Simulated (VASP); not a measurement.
# MgO in VASP: work function with PBEsol

Aim: the work function of MgO with PBEsol.

Everything below comes from runs of VASP 6.6.1. Logs are shortened: lines on timing, memory, paths and dates and some standing lists are left out, and cuts for length are marked.

## Step 1: Starting point

The cell holds a slab with vacuum, 16 atoms: a = 2.975 Å, b = 4.208 Å, c = 24.414 Å, α = 90.00°, β = 90.00°, γ = 90.00°.

The cell was built by a generator and needn't be a form met in nature.

## Step 2: Work function, PBEsol

Input file INCAR:

```
PREC = Accurate
ENCUT = 520
EDIFF = 1E-7
ISMEAR = 0
SIGMA = 0.03
LREAL = False
LASPH = True
NELM = 100
ALGO = Normal
ISIF = 2
LWAVE = False
LCHARG = True
LDIPOL = True
IDIPOL = 3
DIPOL = 0.5 0.5 0.500
GGA = PS
LVHAR = True
LVACPOTAV = True
KPAR = 4
```

Input file KPOINTS:

```
Automatic mesh
0
Gamma
  9 6 1
```

Input file POSCAR:

```
MgO                                     
1.0
    2.9754204700      0.0000000000      0.0000000000
    0.0000000000      4.2078800000      0.0000000000
    0.0000000000      0.0000000000     24.4140044400
  Mg              O             
     8     8
Direct
     0.0000000000000000    0.0000000000000000    0.2917305759814617
     0.5000000000000000    0.5000000000000000    0.3444901756283423
     0.0000000000000000    0.0000000000000000    0.4095473539145464
     0.5000000000000000    0.5000000000000000    0.4689061941742291
     0.0000000000000000    0.0000000000000000    0.5310938058257707
     0.5000000000000000    0.5000000000000000    0.5904526460854536
     0.0000000000000000    0.0000000000000000    0.6555098243716574
     0.5000000000000000    0.5000000000000000    0.7082694240185382
     0.0000000000000000    0.5000000000000000    0.2882253459003752
     0.5000000000000000    0.0000000000000000    0.3468578840259064
     0.0000000000000000    0.5000000000000000    0.4087107394691828
     0.5000000000000000    0.0000000000000000    0.4694263783463113
     0.0000000000000000    0.5000000000000000    0.5305736216536885
     0.5000000000000000    0.0000000000000000    0.5912892605308172
     0.0000000000000000    0.5000000000000000    0.6531421159740937
     0.5000000000000000    0.0000000000000000    0.7117746540996248
```

Potentials or basis: VASP PAW PBE potentials, release 64 (Mg, O).

Started as:

```sh
cat potpaw_PBE.64/Mg/POTCAR potpaw_PBE.64/O/POTCAR > POTCAR
mpirun -np 4 vasp_std > vasp.out
```

OUTCAR:

```text
PREC = Accurate
   ENCUT = 520
   EDIFF = 1E-7
   ISMEAR = 0
   LREAL = False
   LASPH = True
   NELM = 100
   ISIF = 2
   GGA = PS

 ion  position               nearest neighbor table
   1  0.000  0.000  0.292-  10 2.01  10 2.01   9 2.11   9 2.11   3 2.88   2 2.88   2 2.88   2 2.88
                             2 2.88
   2  0.500  0.500  0.344-   9 2.02   9 2.02  10 2.10  10 2.10  11 2.16  11 2.16   1 2.88   1 2.88
                             1 2.88   1 2.88   3 3.03   3 3.03   3 3.03   3 3.03   4 3.04
   3  0.000  0.000  0.410-  12 2.09  12 2.09  11 2.10  11 2.10  10 2.13  10 2.13   1 2.88   4 2.96
                             4 2.96   4 2.96   4 2.96   5 2.97   2 3.03   2 3.03   2 3.03   2 3.03
   4  0.500  0.500  0.469-  11 2.09  11 2.09  12 2.10  12 2.10  13 2.12  13 2.12   3 2.96   3 2.96
                             3 2.96   3 2.96   6 2.97   5 2.99   5 2.99   5 2.99   5 2.99   2 3.04
   5  0.000  0.000  0.531-  14 2.09  14 2.09  13 2.10  13 2.10  12 2.12  12 2.12   6 2.96   6 2.96
                             6 2.96   6 2.96   3 2.97   4 2.99   4 2.99   4 2.99   4 2.99   7 3.04
   6  0.500  0.500  0.590-  13 2.09  13 2.09  14 2.10  14 2.10  15 2.13  15 2.13   8 2.88   5 2.96
                             5 2.96   5 2.96   5 2.96   4 2.97   7 3.03   7 3.03   7 3.03   7 3.03
   7  0.000  0.000  0.656-  16 2.02  16 2.02  15 2.10  15 2.10  14 2.16  14 2.16   8 2.88   8 2.88
                             8 2.88   8 2.88   6 3.03   6 3.03   6 3.03   6 3.03   5 3.04
   8  0.500  0.500  0.708-  15 2.01  15 2.01  16 2.11  16 2.11   6 2.88   7 2.88   7 2.88   7 2.88
                             7 2.88
   9  0.000  0.500  0.288-   2 2.02   2 2.02   1 2.11   1 2.11
  10  0.500  0.000  0.347-   1 2.01   1 2.01   2 2.10   2 2.10   3 2.13   3 2.13
  11  0.000  0.500  0.409-   4 2.09   4 2.09   3 2.10   3 2.10   2 2.16   2 2.16
  12  0.500  0.000  0.469-   3 2.09   3 2.09   4 2.10   4 2.10   5 2.12   5 2.12
  13  0.000  0.500  0.531-   6 2.09   6 2.09   5 2.10   5 2.10   4 2.12   4 2.12
  14  0.500  0.000  0.591-   5 2.09   5 2.09   6 2.10   6 2.10   7 2.16   7 2.16
  15  0.000  0.500  0.653-   8 2.01   8 2.01   7 2.10   7 2.10   6 2.13   6 2.13
  16  0.500  0.000  0.712-   7 2.02   7 2.02   8 2.11   8 2.11

  LATTYP: Found a simple orthorhombic cell.
 ALAT       =     2.9754204700
 B/A-ratio  =     1.4142135683
 C/A-ratio  =     8.2052283656

  Lattice vectors:

 A1 = (   2.9754204700,   0.0000000000,   0.0000000000)
 A2 = (   0.0000000000,   4.2078800000,   0.0000000000)
 A3 = (   0.0000000000,   0.0000000000,  24.4140044400)

Analysis of symmetry for initial positions (statically):
=====================================================================
 Subroutine PRICEL returns:
 Original cell was already a primitive cell.

 Routine SETGRP: Setting up the symmetry group for a
 simple orthorhombic supercell.

 Subroutine GETGRP returns: Found  8 space group operations
 (whereof  4 operations were pure point group operations)
 out of a pool of  8 trial point group operations.

The static configuration has the point symmetry C_2v.
 The point group associated with its full space group is D_2h.

Analysis of symmetry for dynamics (positions and initial velocities):
=====================================================================
 Subroutine PRICEL returns:
 Original cell was already a primitive cell.

 Routine SETGRP: Setting up the symmetry group for a
 simple orthorhombic supercell.

 Subroutine GETGRP returns: Found  8 space group operations
 (whereof  4 operations were pure point group operations)
 out of a pool of  8 trial point group operations.

The dynamic configuration has the point symmetry C_2v.
 The point group associated with its full space group is D_2h.

 Subroutine INISYM returns: Found  8 space group operations
 (whereof  4 operations are pure point group operations),
 and found     1 'primitive' translations

----------------------------------------------------------------------------------------

                                     Primitive cell

  volume of cell :     305.6685

  direct lattice vectors                    reciprocal lattice vectors
     2.975420470  0.000000000  0.000000000     0.336086953  0.000000000  0.000000000
     0.000000000  4.207880000  0.000000000     0.000000000  0.237649363  0.000000000
     0.000000000  0.000000000 24.414004440     0.000000000  0.000000000  0.040960097

  length of vectors
     2.975420470  4.207880000 24.414004440     0.336086953  0.237649363  0.040960097

  position of ions in fractional coordinates (direct lattice)
     0.000000000  0.000000000  0.291730576
     0.500000000  0.500000000  0.344490176
     0.000000000  0.000000000  0.409547354
     0.500000000  0.500000000  0.468906194
     0.000000000  0.000000000  0.531093806
     0.500000000  0.500000000  0.590452646
[... 50 lines left out ...]

 Subroutine IBZKPT returns following result:
 ===========================================

 Found     20 irreducible k-points:

 Following reciprocal coordinates:
            Coordinates               Weight
  0.000000  0.000000  0.000000      1.000000
  0.111111  0.000000  0.000000      2.000000
  0.222222  0.000000  0.000000      2.000000
  0.333333  0.000000  0.000000      2.000000
  0.444444  0.000000  0.000000      2.000000
  0.000000  0.166667  0.000000      2.000000
[... 12 lines left out ...]
  0.333333  0.500000  0.000000      2.000000
  0.444444  0.500000  0.000000      2.000000
   k-points           NKPTS =     20   k-points in BZ     NKDIM =     20   number of bands    NBANDS=     41
   number of dos      NEDOS =    301   number of ions     NIONS =     16
   total plane-waves  NPLWV = 147456
   dimension x,y,z NGX =    24 NGY =   32 NGZ =  192
   dimension x,y,z NGXF=    48 NGYF=   64 NGZF=  384
   ions per type =               8   8
   NGX,Y,Z   is equivalent  to a cutoff of  13.41, 12.64, 13.07 a.u.
   NGXF,Y,Z  is equivalent  to a cutoff of  26.82, 25.29, 26.15 a.u.
 SYSTEM =  unknown system
   PREC   = accura    normal or accurate (medium, high low for compatibility)
   ISTART =      0    job   : 0-new  1-cont  2-samecut
   ICHARG =      2    charge: 1-file 2-atom 10-const
   ISPIN  =      1    spin polarized calculation?
   LNONCOLLINEAR =      F non collinear calculations
   LSORBIT =      F    spin-orbit coupling
   LASPH  =      T    aspherical Exc in radial PAW
   ENCUT  =  520.0 eV  38.22 Ry    6.18 a.u.   5.53  7.82 45.39*2*pi/ulx,y,z
   NELM   =    100;   NELMIN=  2; NELMDL= -5     # of ELM steps
   EDIFF  = 0.1E-06   stopping-criterion for ELM
   LREAL  =      F    real-space projection
   EDIFFG = 0.1E-05   stopping-criterion for IOM
   NSW    =      0    number of steps for IOM
   IBRION =     -1    ionic relax: 0-MD 1-quasi-New 2-CG
   NFREE  =      0    steps in history (QN), initial steepest desc. (CG)
   ISIF   =      2    stress and relaxation
   ISYM   =      2    0-nonsym 1-usesym 2-fastsym
   POTIM  = 0.5000    time-step for ionic-motion
   TEBEG  =    0.0;   TEEND  =   0.0 temperature during run
   PSTRESS=    0.0 pullay stress
   NELECT =      64.0000    total number of electrons
   NUPDOWN=      -1.0000    fix difference up-down
   EMIN   =  10.00;   EMAX   =-10.00  energy-range for DOS
   EFERMI =   0.00;   METHOD = LEGACY
   ISMEAR =     0;   SIGMA  =   0.03  broadening in eV -4-tet -1-fermi 0-gaus
   EFERMI_NEDOS =   21; number of points for ismear=-14 and -15
   IALGO  =     38    algorithm
   IMIX   =      4    mixing-type and parameters
     AMIX     =   0.40;   BMIX     =  1.00
     AMIX_MAG =   1.60;   BMIX_MAG =  1.00
  volume/ion in A,a.u.               =      19.10       128.92
  Fermi-wavevector in a.u.,A,eV,Ry     =   0.972116  1.837032 12.857625  0.945009
  Thomas-Fermi vector in A             =   2.102388
   LORBIT       =      0    0 simple, 1 ext, 2 COOP (PROOUT), +10 PAW based schemes
   GGA     = PS    functional components
   LHFCALC =     F    Hartree Fock is set to
   AEXX    =    0.0000 exact exchange contribution
   IVDW    =     0    specifies the selected vdW correction
   LEPSILON=     F    determine dielectric tensor
   LRPA    =     F    only Hartree local field effects (RPA)
 non-spin polarized calculation
 Gauss-broadening in eV      SIGMA  =   0.03
  energy-cutoff  :      520.00
  volume of cell :      305.67
 maximum number of plane-waves:      8295
 NGX is ok and might be reduce to    24
   NGX = 11   NGY = 15   NGZ = 91

 dipolmoment           0.000000      0.000000     -0.000000 electrons x Angstroem

 number of electron      63.9999982 magnetization

 dipolmoment           0.000000      0.000000      0.000000 electrons x Angstroem

 Free energy of the ion-electron system (eV)
  ---------------------------------------------------
  ext. energy  EPLUGINS =         0.00000000
  ---------------------------------------------------
  free energy    TOTEN  =       -96.41702174 eV

  energy without entropy =      -96.41702174  energy(sigma->0) =      -96.41702174

 E-fermi :  -0.2402     XC(G=0):  -6.1755

 val. band max:       -0.4305938318   @ k =   0.0000   0.0000   0.0000
 cond. band min:       1.7039800059   @ k =   0.0000   0.0000   0.0000
 fundamental gap:      2.1345738377
 Fermi energy:        -0.2401764919

 k-point     1 :       0.0000    0.0000    0.0000
  band No.  band energies     occupation
      1     -18.5186      2.00000
      2     -18.3434      2.00000
      3     -17.9742      2.00000
      4     -17.3985      2.00000
      5     -16.9748      2.00000
      6     -16.9446      2.00000
[... 869 lines left out ...]
     40       8.1646      0.00000
     41       8.9488      0.00000

------------------------ aborting loop because EDIFF is reached ----------------------------------------

  FORCE on cell =-STRESS in cart. coord.  units (eV):
  Direction    XX          YY          ZZ          XY          YZ          ZX
  --------------------------------------------------------------------------------------
  -------------------------------------------------------------------------------------
  Total        6.9790286    -10.0733385     -0.1869343      0.0000000      0.0000000      0.0000000
  in kB       36.5809392    -52.7999242     -0.9798258      0.0000000      0.0000000      0.0000000
  external PRESSURE =      -5.7329369 kB  Pullay stress =       0.0000000 kB

 VOLUME and BASIS-vectors are now :
 -----------------------------------------------------------------------------
  energy-cutoff  :      520.00
  volume of cell :      305.67
      direct lattice vectors                 reciprocal lattice vectors
     2.975420470  0.000000000  0.000000000     0.336086953  0.000000000  0.000000000
     0.000000000  4.207880000  0.000000000     0.000000000  0.237649363  0.000000000
     0.000000000  0.000000000 24.414004440     0.000000000  0.000000000  0.040960097

 POSITION                                       TOTAL-FORCE (eV/Angst)
 -----------------------------------------------------------------------------------
      0.00000      0.00000      7.12231         0.000000      0.000000      0.005884
      1.48771      2.10394      8.41038         0.000000      0.000000      0.004335
      0.00000      0.00000      9.99869         0.000000      0.000000      0.009583
      1.48771      2.10394     11.44788         0.000000      0.000000     -0.002230
      0.00000      0.00000     12.96613         0.000000      0.000000      0.002230
      1.48771      2.10394     14.41531         0.000000      0.000000     -0.009583
[... 8 lines left out ...]
      0.00000      2.10394     15.94581         0.000000      0.000000      0.008021
      1.48771      0.00000     17.37727         0.000000      0.000000      0.006870
 -----------------------------------------------------------------------------------
    total drift:                                0.000000      0.000000      0.000000

  FREE ENERGIE OF THE ION-ELECTRON SYSTEM (eV)
  ---------------------------------------------------
  free  energy   TOTEN  =       -96.4170217383 eV

  energy  without entropy=      -96.4170217383  energy(sigma->0) =      -96.41702174

 vacuum level on the upper side and lower side of the slab         4.243         4.243
```

Wall time 2.2 min (4 MPI ranks of Intel Xeon Platinum 8259CL at 2.50GHz (Skylake/Cascade Lake), shared host); peak memory 0.47 GiB.

Results:

| Quantity | Value |
| --- | --- |
| Free energy | -96.4170 eV |
| Largest force | 0.010 eV/Å |
| Band gap on the k mesh | 2.13 eV, direct |
| Ionisation potential of the upper face | 4.67 eV |

Forces in eV/Å, atoms in the order of the input:
```
Mg   0.000  0.000  0.006
Mg   0.000  0.000  0.004
Mg   0.000  0.000  0.010
Mg   0.000  0.000 -0.002
Mg   0.000  0.000  0.002
Mg   0.000  0.000 -0.010
Mg   0.000  0.000 -0.004
Mg   0.000  0.000 -0.006
O    0.000  0.000 -0.007
O    0.000  0.000 -0.008
O    0.000  0.000  0.000
O    0.000  0.000 -0.002
O    0.000  0.000  0.002
O    0.000  0.000  0.000
O    0.000  0.000  0.008
O    0.000  0.000  0.007
```

Caveat: the PAW data sets were made with another functional, which shifts forces and pressure a little. As with any semilocal functional, this PBEsol gap is likely too small.
